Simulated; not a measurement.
Below is a relaxed structure of BN. The cell was found from a structure generator's guess, not taken from experiment.

These are results of DFT PBE, scalar-relativistic, plane waves, PAW, not measurements. Cutoff 420 eV, Γ-centred mesh, Gaussian smearing, no spin polarisation.

```
CELL_PARAMETERS angstrom
2.60972 0.00000 0.00000
-1.30486 2.26009 0.00000
0.00000 0.00000 5.82904
ATOMIC_POSITIONS crystal
B 0.00000 0.50000 0.33333
B 0.50000 0.00000 0.00000
B 0.50000 0.50000 0.66667
N 0.50000 0.50000 0.16667
N 0.00000 0.50000 0.83333
N 0.50000 0.00000 0.50000
```

Energies over the elements count from the elements' standard structures at the same level (N₂ as a molecule), with no fitted energy shifts.

(1) Find its symmetry and describe it.

(2) What is its formation energy per atom?

(3) Is it a metal?

(4) From what recipe could a structure generator have reached it?

## Answers

(1) P6_422 (No. 181). Conventional cell: a = 2.610 Å, c = 5.829 Å. Around B lie 4 N at 1.63 Å; N is surrounded by 4 B at 1.63 Å.

(2) −0.240 eV/atom. Whether it is stable depends on the other phases of the system, which aren't compared here.

(3) No, the gap on the 12×12×4 mesh is 3.70 eV.

(4) One such recipe: 4-connected net, two elements alternating (P6_422, No. 181). Other recipes can lead to the same cell.

The last run used a 12×12×4 mesh (in the run's order of axes) for its 6-atom cell and Gaussian smearing of 0.02 eV. Kohn–Sham gaps at this level usually fall short of measured ones. Symmetry constrained the relaxation, so the result can be a saddle point.

Wall-clock times with 6 atoms in the input, where recorded: PBE single point, 3.3 s; PBE cell relaxation (2 runs), 12 to 36 s each. They ran on one thread of AMD EPYC 7R43 (Zen 3). Launch command: `dft run input.yaml --threads 1 --pin off --max-ram 2048MiB --backend cpu --events-out ev --progress --plain --runs-dir out`. Each time covers all that its run computed. The hosts were shared with other jobs. The program was a development build.
